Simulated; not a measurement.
# How much does Nb in Ru(0001), 2x2 scatter?, part 2 of 3

How strong a scatterer is Nb in Ru(0001), 2x2, and does relaxation matter?

unnamed code; plane-wave DFT, PBE, PAW files; ballistic transport by layer matching (Landauer), zero bias; PAW set soft_1 (the session's first sound run).

So far, resistivity per at.% scaled from this dense plane, with the factor 3/4 for isotropic scattering (µΩ cm): step 3 (resistance at ideal sites) 2.74.

**4. Relaxing the neighbours**

The neighbours of the defect are let go while the lead's layers stay on their sites, since a lead must repeat to 0.01 Å.

This step: plane-wave DFT, PBE, PAW files; relaxation with the lead's layers held; PAW set soft_1.

Input file input.yaml:

```yaml
crystal:
  lattice:
    - [5.4116, 0.0, 0.0]
    - [-2.7058, 4.6865830751, 0.0]
    - [0.0, 0.0, 34.2552]
  atoms:
    - { symbol: Ru, position: [0.1666666667, 0.3333333333, 0.03125] }
    - { symbol: Ru, position: [0.1666666667, 0.8333333333, 0.03125] }
    - { symbol: Ru, position: [0.6666666667, 0.3333333333, 0.03125] }
    - { symbol: Ru, position: [0.6666666667, 0.8333333333, 0.03125] }
    - { symbol: Ru, position: [0.3333333333, 0.1666666667, 0.09375] }
    - { symbol: Ru, position: [0.3333333333, 0.6666666667, 0.09375] }
    - { symbol: Ru, position: [0.8333333333, 0.1666666667, 0.09375] }
    - { symbol: Ru, position: [0.8333333333, 0.6666666667, 0.09375] }
    - { symbol: Ru, position: [0.1666666667, 0.3333333333, 0.15625] }
    - { symbol: Ru, position: [0.1666666667, 0.8333333333, 0.15625] }
    - { symbol: Ru, position: [0.6666666667, 0.3333333333, 0.15625] }
    - { symbol: Ru, position: [0.6666666667, 0.8333333333, 0.15625] }
    - { symbol: Ru, position: [0.3333333333, 0.1666666667, 0.21875] }
    - { symbol: Ru, position: [0.3333333333, 0.6666666667, 0.21875] }
    - { symbol: Ru, position: [0.8333333333, 0.1666666667, 0.21875] }
    - { symbol: Ru, position: [0.8333333333, 0.6666666667, 0.21875] }
    - { symbol: Ru, position: [0.1666666667, 0.3333333333, 0.28125] }
    - { symbol: Ru, position: [0.1666666667, 0.8333333333, 0.28125] }
    - { symbol: Ru, position: [0.6666666667, 0.3333333333, 0.28125] }
    - { symbol: Ru, position: [0.6666666667, 0.8333333333, 0.28125] }
    - { symbol: Ru, position: [0.3333333333, 0.1666666667, 0.34375] }
    - { symbol: Ru, position: [0.3333333333, 0.6666666667, 0.34375] }
    - { symbol: Ru, position: [0.8333333333, 0.1666666667, 0.34375] }
    - { symbol: Ru, position: [0.8333333333, 0.6666666667, 0.34375] }
    - { symbol: Ru, position: [0.1666666667, 0.3333333333, 0.40625] }
    - { symbol: Ru, position: [0.1666666667, 0.8333333333, 0.40625] }
    - { symbol: Ru, position: [0.6666666667, 0.3333333333, 0.40625] }
    - { symbol: Ru, position: [0.6666666667, 0.8333333333, 0.40625] }
    - { symbol: Ru, position: [0.3333333333, 0.1666666667, 0.46875] }
    - { symbol: Ru, position: [0.3333333333, 0.6666666667, 0.46875] }
    - { symbol: Ru, position: [0.8333333333, 0.1666666667, 0.46875] }
    - { symbol: Ru, position: [0.8333333333, 0.6666666667, 0.46875] }
    - { symbol: Nb, position: [0.1666666667, 0.3333333333, 0.53125] }
    - { symbol: Ru, position: [0.1666666667, 0.8333333333, 0.53125] }
    - { symbol: Ru, position: [0.6666666667, 0.3333333333, 0.53125] }
    - { symbol: Ru, position: [0.6666666667, 0.8333333333, 0.53125] }
    - { symbol: Ru, position: [0.3333333333, 0.1666666667, 0.59375] }
    - { symbol: Ru, position: [0.3333333333, 0.6666666667, 0.59375] }
    - { symbol: Ru, position: [0.8333333333, 0.1666666667, 0.59375] }
    - { symbol: Ru, position: [0.8333333333, 0.6666666667, 0.59375] }
    - { symbol: Ru, position: [0.1666666667, 0.3333333333, 0.65625] }
    - { symbol: Ru, position: [0.1666666667, 0.8333333333, 0.65625] }
    - { symbol: Ru, position: [0.6666666667, 0.3333333333, 0.65625] }
    - { symbol: Ru, position: [0.6666666667, 0.8333333333, 0.65625] }
    - { symbol: Ru, position: [0.3333333333, 0.1666666667, 0.71875] }
    - { symbol: Ru, position: [0.3333333333, 0.6666666667, 0.71875] }
    - { symbol: Ru, position: [0.8333333333, 0.1666666667, 0.71875] }
    - { symbol: Ru, position: [0.8333333333, 0.6666666667, 0.71875] }
    - { symbol: Ru, position: [0.1666666667, 0.3333333333, 0.78125] }
    - { symbol: Ru, position: [0.1666666667, 0.8333333333, 0.78125] }
    - { symbol: Ru, position: [0.6666666667, 0.3333333333, 0.78125] }
    - { symbol: Ru, position: [0.6666666667, 0.8333333333, 0.78125] }
    - { symbol: Ru, position: [0.3333333333, 0.1666666667, 0.84375] }
    - { symbol: Ru, position: [0.3333333333, 0.6666666667, 0.84375] }
    - { symbol: Ru, position: [0.8333333333, 0.1666666667, 0.84375] }
    - { symbol: Ru, position: [0.8333333333, 0.6666666667, 0.84375] }
    - { symbol: Ru, position: [0.1666666667, 0.3333333333, 0.90625] }
    - { symbol: Ru, position: [0.1666666667, 0.8333333333, 0.90625] }
    - { symbol: Ru, position: [0.6666666667, 0.3333333333, 0.90625] }
    - { symbol: Ru, position: [0.6666666667, 0.8333333333, 0.90625] }
    - { symbol: Ru, position: [0.3333333333, 0.1666666667, 0.96875] }
    - { symbol: Ru, position: [0.3333333333, 0.6666666667, 0.96875] }
    - { symbol: Ru, position: [0.8333333333, 0.1666666667, 0.96875] }
    - { symbol: Ru, position: [0.8333333333, 0.6666666667, 0.96875] }
kpoints:
  mp_grid: { grid: [5, 5, 1] }
hamiltonian:
  xc: pbe
  pseudopotentials: { kind: paw, paw: { folder: soft_1 } }
scf:
  occupations: { method: fermi_dirac, width: 0.1 }
relax:
  f_tol: 0.03
  max_steps: 40
  constraints:
    - { sites: [0, 1, 2, 3, 4, 5, 6, 7, 8, 9, 10, 11, 12, 13, 14, 15, 16, 17, 18, 19, 44, 45, 46, 47, 48, 49, 50, 51, 52, 53, 54, 55, 56, 57, 58, 59, 60, 61, 62, 63] }
```

The run is started by

```sh
> dft run input.yaml --threads 4 --pin off --max-ram 15360MiB --backend cpu --events-out ev --progress --plain --runs-dir out
```

Numbers of over 12 decimals in the logs are rounded to 6 here.

The log of the run:

```text
Warning: crystal.symmetry: narrowed to the stabiliser of the relax constraints — unitary ops 12 → 6; lowered at sites 20, 21, 22, 23, 44, 45, 46, 47 (the operations that carried what is held of a site onto what its image site leaves free; the constrained walk keeps no symmetry that its constraints do not admit)
[...]
Crystal: 64 atoms, lattice volume = 868.777 Å³
Basis set: ecut = 420 eV, 16909 PW (Γ), exchange–correlation on 80×80×480 points (8 copies of the dense FFT grid, shifted against one another)
Bands: 613, of which v1, the nominal top of the filled ones, is band 511 counted from 1 (510 counted from 0)
Symmetry: 6 space group operations
k-points: 5 of 25 (time reversal used)
[...]
SCF iter   1: F=—  HF=-374959.055037 eV  |F-HF|=—  |Δ(HF+E_count)|=         —  Δρ=1.31e-1  dr2=3.59e2  ethr=3.10e-3  ⟨swp⟩=5.0  Hψ=9986  notcnv=0
[...]
SCF iter   8: F=-374913.370859 eV  HF=-374913.370865 eV  |F-HF|=6.39e-6  |Δ(HF+E_count)|=   1.01e-6  Δρ=9.51e-6  dr2=6.79e-6  ethr=2.20e-9  ⟨swp⟩=2.0  Hψ=8624  notcnv=0
SCF 1 converged in 8 iterations: F = -374913.370859 eV  dr2 = 6.79e-6
[...]
relax step   1: F+E_penalty+E_count = -374913.37085856 eV  Δ(F+E_penalty+E_count) = +0.000e0 eV  max|allowed force component| = 5.986e-1 eV/Å  Δτ_max = 0.0000 Å  (8 SCF iters, dr2 threshold 2.25e-5 eV, accepted)
[...]
iter 1 solved again at ethr=3.24e-4 eV; its pass at ethr=3.10e-3 eV (dr2=3.31e0 eV) is discarded
[...]
SCF iter   6: F=-374913.469416 eV  HF=-374913.469417 eV  |F-HF|=1.64e-6  |Δ(HF+E_count)|=   4.94e-6  Δρ=1.02e-5  dr2=2.11e-6  ethr=2.19e-9  ⟨swp⟩=2.2  Hψ=8332  notcnv=0
SCF 2 converged in 6 iterations: F = -374913.469416 eV  dr2 = 2.11e-6
[...]
relax step   2: F+E_penalty+E_count = -374913.46941568 eV  Δ(F+E_penalty+E_count) = -9.856e-2 eV  max|allowed force component| = 1.947e-1 eV/Å  Δτ_max = 0.0843 Å  (6 SCF iters, dr2 threshold 2.24e-5 eV, accepted)
SCF iter   1: F=—  HF=-374913.507485 eV  |F-HF|=—  |Δ(HF+E_count)|=         —  Δρ=2.32e-3  dr2=4.06e-1  ethr=3.88e-4  ⟨swp⟩=5.0  Hψ=6936  notcnv=0  defer=11
[...]
SCF iter   7: F=-374913.499129 eV  HF=-374913.499130 eV  |F-HF|=8.74e-7  |Δ(HF+E_count)|=   5.41e-9  Δρ=1.82e-6  dr2=8.84e-7  ethr=2.32e-10  ⟨swp⟩=3.0  Hψ=6735  notcnv=0
SCF 3 converged in 7 iterations: F = -374913.499129 eV  dr2 = 8.84e-7
relax step   3: F+E_penalty+E_count = -374913.49912881 eV  Δ(F+E_penalty+E_count) = -2.971e-2 eV  max|allowed force component| = 4.540e-2 eV/Å  Δτ_max = 0.0283 Å  (7 SCF iters, dr2 threshold 2.37e-6 eV, accepted)
SCF iter   1: F=—  HF=-374913.497976 eV  |F-HF|=—  |Δ(HF+E_count)|=         —  Δρ=1.70e-4  dr2=1.15e-3  ethr=2.76e-6  ⟨swp⟩=4.0  Hψ=6182  notcnv=0  defer=20
[...]
SCF iter   6: F=-374913.499651 eV  HF=-374913.499651 eV  |F-HF|=2.21e-9  |Δ(HF+E_count)|=   2.44e-9  Δρ=2.94e-7  dr2=2.62e-9  ethr=9.79e-12  ⟨swp⟩=3.0  Hψ=6843  notcnv=0
SCF 4 converged in 6 iterations: F = -374913.499651 eV  dr2 = 2.62e-9
[...]
relax step   4: F+E_penalty+E_count = -374913.49965124 eV  Δ(F+E_penalty+E_count) = -5.224e-4 eV  max|allowed force component| = 1.441e-2 eV/Å  Δτ_max = 0.0030 Å  (6 SCF iters, accepted)
SCF converged after 6 iterations
Free energy (F): -374913.499651 eV
[...]
Internal energy: -374911.515377 eV  (E = F + TS)
E sigma→0 (E₀):  -374912.507514 eV
Entropy (-TS):   -1.984274 eV (-31.004 meV/atom)
Fermi energy:    23.380866 eV
[...]
--- Forces (eV/Å), atoms counted from 1 ---
  atom   1  Ru     0.00000000     0.00000000     0.00224047
  atom   2  Ru    -0.00027548    -0.00015905     0.00124856
  atom   3  Ru     0.00000000     0.00031809     0.00124856
  atom   4  Ru     0.00027548    -0.00015905     0.00124856
  atom   5  Ru    -0.00299146     0.00172712     0.00336642
  atom   6  Ru     0.00000000    -0.00345424     0.00336642
  atom   7  Ru     0.00299146     0.00172712     0.00336642
  atom   8  Ru     0.00000000    -0.00000000     0.01581664
  atom   9  Ru     0.00000000     0.00000000     0.02266609
  atom  10  Ru    -0.00511586    -0.00295364    -0.01515294
  atom  11  Ru     0.00000000     0.00590729    -0.01515294
  atom  12  Ru     0.00511586    -0.00295364    -0.01515294
  atom  13  Ru    -0.00210860     0.00121740    -0.04510607
  atom  14  Ru    -0.00000000    -0.00243480    -0.04510607
  atom  15  Ru     0.00210860     0.00121740    -0.04510607
  atom  16  Ru     0.00000000    -0.00000000    -0.00072371
  atom  17  Ru     0.00000000     0.00000000    -0.02536467
  atom  18  Ru    -0.01754808    -0.01013139    -0.16004680
  atom  19  Ru    -0.00000000     0.02026278    -0.16004680
  atom  20  Ru     0.01754808    -0.01013139    -0.16004680
  atom  21  Ru    -0.00073529     0.00042452    -0.00521397
  atom  22  Ru     0.00000000    -0.00084904    -0.00521397
  atom  23  Ru     0.00073529     0.00042452    -0.00521397
  atom  24  Ru    -0.00000000    -0.00000000     0.00022909
  atom  25  Ru     0.00000000     0.00000000     0.00884733
  atom  26  Ru    -0.01159544    -0.00669463     0.00102141
  atom  27  Ru     0.00000000     0.01338926     0.00102141
  atom  28  Ru     0.01159544    -0.00669463     0.00102141
  atom  29  Ru     0.00341192    -0.00196988    -0.00289690
  atom  30  Ru     0.00000000     0.00393975    -0.00289690
  atom  31  Ru    -0.00341192    -0.00196988    -0.00289690
  atom  32  Ru     0.00000000    -0.00000000     0.00177161
  atom  33  Nb     0.00000000    -0.00000000     0.00087794
  atom  34  Ru    -0.00221603    -0.00127943     0.00012984
  atom  35  Ru     0.00000000     0.00255885     0.00012984
  atom  36  Ru     0.00221603    -0.00127943     0.00012984
  atom  37  Ru     0.00417974    -0.00241317     0.00159924
  atom  38  Ru    -0.00000000     0.00482634     0.00159924
  atom  39  Ru    -0.00417974    -0.00241317     0.00159924
  atom  40  Ru    -0.00000000    -0.00000000    -0.00128822
[...]
atom  53  Ru    -0.00096664     0.00055809     0.02095417
  atom  54  Ru    -0.00000000    -0.00111618     0.02095417
  atom  55  Ru     0.00096664     0.00055809     0.02095417
  atom  56  Ru     0.00000000    -0.00000000    -0.01879205
  atom  57  Ru    -0.00000000     0.00000000    -0.02559459
  atom  58  Ru    -0.00530881    -0.00306504     0.00826311
  atom  59  Ru     0.00000000     0.00613009     0.00826311
  atom  60  Ru     0.00530881    -0.00306504     0.00826311
  atom  61  Ru    -0.00274591     0.00158535    -0.00296894
  atom  62  Ru     0.00000000    -0.00317070    -0.00296894
  atom  63  Ru     0.00274591     0.00158535    -0.00296894
  atom  64  Ru     0.00000000    -0.00000000    -0.01256432
  max |Σ_I F_I| component: 3.12e-6 eV/Å
--- Relaxed structure (4 steps of the walk, 4 accepted, 0 SCFs on fresh bases) ---
  F+E_penalty+E_count = -374913.49965124 eV   max|allowed force component| = 1.441e-2 eV/Å
  atoms:
    - { symbol: Ru, position: [0.166667, 0.333333, 0.03125] }
    - { symbol: Ru, position: [0.166667, 0.833333, 0.03125] }
    - { symbol: Ru, position: [0.666667, 0.333333, 0.03125] }
    - { symbol: Ru, position: [0.666667, 0.833333, 0.03125] }
    - { symbol: Ru, position: [0.333333, 0.166667, 0.093750] }
    - { symbol: Ru, position: [0.333333, 0.666667, 0.093750] }
    - { symbol: Ru, position: [0.833333, 0.166667, 0.093750] }
    - { symbol: Ru, position: [0.833333, 0.666667, 0.093750] }
    - { symbol: Ru, position: [0.166667, 0.333333, 0.15625] }
    - { symbol: Ru, position: [0.166667, 0.833333, 0.15625] }
    - { symbol: Ru, position: [0.666667, 0.333333, 0.15625] }
    - { symbol: Ru, position: [0.666667, 0.833333, 0.15625] }
    - { symbol: Ru, position: [0.333333, 0.166667, 0.218750] }
    - { symbol: Ru, position: [0.333333, 0.666667, 0.218750] }
    - { symbol: Ru, position: [0.833333, 0.166667, 0.218750] }
    - { symbol: Ru, position: [0.833333, 0.666667, 0.218750] }
    - { symbol: Ru, position: [0.166667, 0.333333, 0.28125] }
    - { symbol: Ru, position: [0.166667, 0.833333, 0.28125] }
    - { symbol: Ru, position: [0.666667, 0.333333, 0.28125] }
    - { symbol: Ru, position: [0.666667, 0.833333, 0.28125] }
    - { symbol: Ru, position: [0.333022, 0.166978, 0.343273] }
    - { symbol: Ru, position: [0.333022, 0.666043, 0.343273] }
    - { symbol: Ru, position: [0.833957, 0.166978, 0.343273] }
    - { symbol: Ru, position: [0.833333, 0.666667, 0.343402] }
    - { symbol: Ru, position: [0.166667, 0.333333, 0.406014] }
    - { symbol: Ru, position: [0.164049, 0.832025, 0.405174] }
    - { symbol: Ru, position: [0.667975, 0.335951, 0.405174] }
    - { symbol: Ru, position: [0.667975, 0.832025, 0.405174] }
    - { symbol: Ru, position: [0.335149, 0.164851, 0.467179] }
    - { symbol: Ru, position: [0.335149, 0.670298, 0.467179] }
    - { symbol: Ru, position: [0.829702, 0.164851, 0.467179] }
    - { symbol: Ru, position: [0.833333, 0.666667, 0.468684] }
    - { symbol: Nb, position: [0.166667, 0.333333, 0.531062] }
    - { symbol: Ru, position: [0.164529, 0.832265, 0.531062] }
    - { symbol: Ru, position: [0.667735, 0.335471, 0.531062] }
    - { symbol: Ru, position: [0.667735, 0.832265, 0.531062] }
    - { symbol: Ru, position: [0.335146, 0.164854, 0.594964] }
    - { symbol: Ru, position: [0.335146, 0.670292, 0.594964] }
    - { symbol: Ru, position: [0.829708, 0.164854, 0.594964] }
    - { symbol: Ru, position: [0.833333, 0.666667, 0.593460] }
    - { symbol: Ru, position: [0.166667, 0.333333, 0.656162] }
[...]
- { symbol: Ru, position: [0.333333, 0.166667, 0.84375] }
    - { symbol: Ru, position: [0.333333, 0.666667, 0.84375] }
    - { symbol: Ru, position: [0.833333, 0.166667, 0.84375] }
    - { symbol: Ru, position: [0.833333, 0.666667, 0.84375] }
    - { symbol: Ru, position: [0.166667, 0.333333, 0.906250] }
    - { symbol: Ru, position: [0.166667, 0.833333, 0.906250] }
    - { symbol: Ru, position: [0.666667, 0.333333, 0.906250] }
    - { symbol: Ru, position: [0.666667, 0.833333, 0.906250] }
    - { symbol: Ru, position: [0.333333, 0.166667, 0.96875] }
    - { symbol: Ru, position: [0.333333, 0.666667, 0.96875] }
    - { symbol: Ru, position: [0.833333, 0.166667, 0.96875] }
    - { symbol: Ru, position: [0.833333, 0.666667, 0.96875] }
```

Wall time 3.9 min (4 threads of Intel Xeon Platinum 8488C (Sapphire Rapids), shared host); peak memory 8.5 GiB; 15 min of CPU time.

The steps of the relaxation:

```csv
step,energy less that of the first step (eV),largest force component (eV/Å)
1,0.0000,0.5986
2,-0.0986,0.1947
3,-0.1283,0.0454
4,-0.1288,0.0144
```

The atoms that moved most (Å):

```csv
atom,dx,dy,dz,length
Ru29,0.015,-0.009,-0.054,0.056
Ru30,0.000,0.017,-0.054,0.056
Ru31,-0.015,-0.009,-0.054,0.056
Ru38,0.000,0.017,0.042,0.045
Ru37,0.015,-0.008,0.042,0.045
Ru39,-0.015,-0.008,0.042,0.045
Ru27,0.000,0.012,-0.037,0.039
Ru26,-0.011,-0.006,-0.037,0.039
```

This step gave:

```
free energy             : -374913.4997 eV
energy at zero smearing : -374912.5075 eV
```

The largest force component on a free atom ends at 0.014 eV/Å, under the tolerance of 0.03, after 4 steps.

(Part 2 of 3 ends here.)

[Logs are printed without paths, hosts, clocks, repeated set-up lines and the standing remarks that a program may print on its own settings, such as how far it seeks lower states.]

[Hosts, paths, dates, database ids (printed as entryN), source tags and the programs' standing remarks are cut or masked in the printed files.]
